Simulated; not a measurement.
# VF3 (ReO3-type structure)

Computed with an electronic-structure code (plane waves, PAW, 420 eV cutoff): PBE, scalar-relativistic, collinear spin, Γ-centred 8×8×8 mesh, 0.05 eV Gaussian smearing. The datasets are the program's generated set soft_2.

```yaml
crystal:
  lattice:
    - [3.87973, 0.00000, 0.00000]
    - [0.00000, 3.87973, 0.00000]
    - [0.00000, 0.00000, 3.87973]
  atoms:
    - { symbol: V, position: [0.00000, 0.00000, 0.00000] }
    - { symbol: F, position: [0.50000, 0.00000, 0.00000] }
    - { symbol: F, position: [0.00000, 0.00000, 0.50000] }
    - { symbol: F, position: [0.00000, 0.50000, 0.00000] }
```

This is a trial structure; measured cells of the compound in the Crystallography Open Database are in space group R-3c. The ideal cubic cell shuts out tilts of the octahedra, which such structures often take.

Magnetic state: ferromagnetic, site spin moments V 1.52 μB.

The cell is relaxed to zero pressure at this level.

Path: Γ–X–M–Γ–R–X | R–M, with Γ = (0.000, 0.000, 0.000), X = (0.000, 0.500, 0.000), M = (0.500, 0.500, 0.000), R = (0.500, 0.500, 0.500) in reciprocal vectors of the calculation's cell.

**Question.** Is it a metal or an insulator, and if it has a gap, where are the band edges on this path?

**Answer.** A metal: bands cross the Fermi level.

Levels between -5 and 3 eV from the Fermi level at the path's named points:
| point | spin | below E_F (eV) | above E_F (eV) |
| --- | --- | --- | --- |
| Γ | up | -4.87 -4.87 -4.87 -4.84 -4.84 -4.84 -1.09 -1.09 -1.09 | 0.85 0.85 |
| Γ | down | -4.83 -4.83 -4.83 -4.82 -4.82 -4.82 | 1.16 1.16 1.16 1.87 1.87 |
| X | up | -4.84 -4.84 -1.07 -0.10 -0.10 | 0.86 2.44 |
| X | down | -4.97 -4.81 -4.81 | 1.19 1.88 2.02 2.02 |
| M | up | -4.23 -0.09 -0.09 | 0.46 1.58 |
| M | down | -4.19 | 2.04 2.04 2.56 2.62 |
| R | up | -4.22 -4.22 -4.22 | 0.46 0.46 0.46 |
| R | down | -4.18 -4.18 -4.18 | 2.63 2.63 2.63 |

The run wasn't fully tested for a lower electronic state. Site moments are of spin, integrated over atomic spheres. Compounds of this kind are often insulators, Mott or charge-transfer ones with an open 3d shell, so the metal found may come from the functional, which lacks a U or exact exchange, or from the structure. The moments were started parallel, and the real magnetic order may be another.

The run behind this (4 atoms in its input, 2 SCF iterations) took 23 s (wall time) on 2 threads of Arm Neoverse V2, with a peak memory of 0.43 GiB. Launch command: `dft run input.yaml --threads 2 --pin off --max-ram 2662MiB --backend cpu --events-out ev --progress --plain --runs-dir out`. The host was shared with other jobs. The program was a development build.
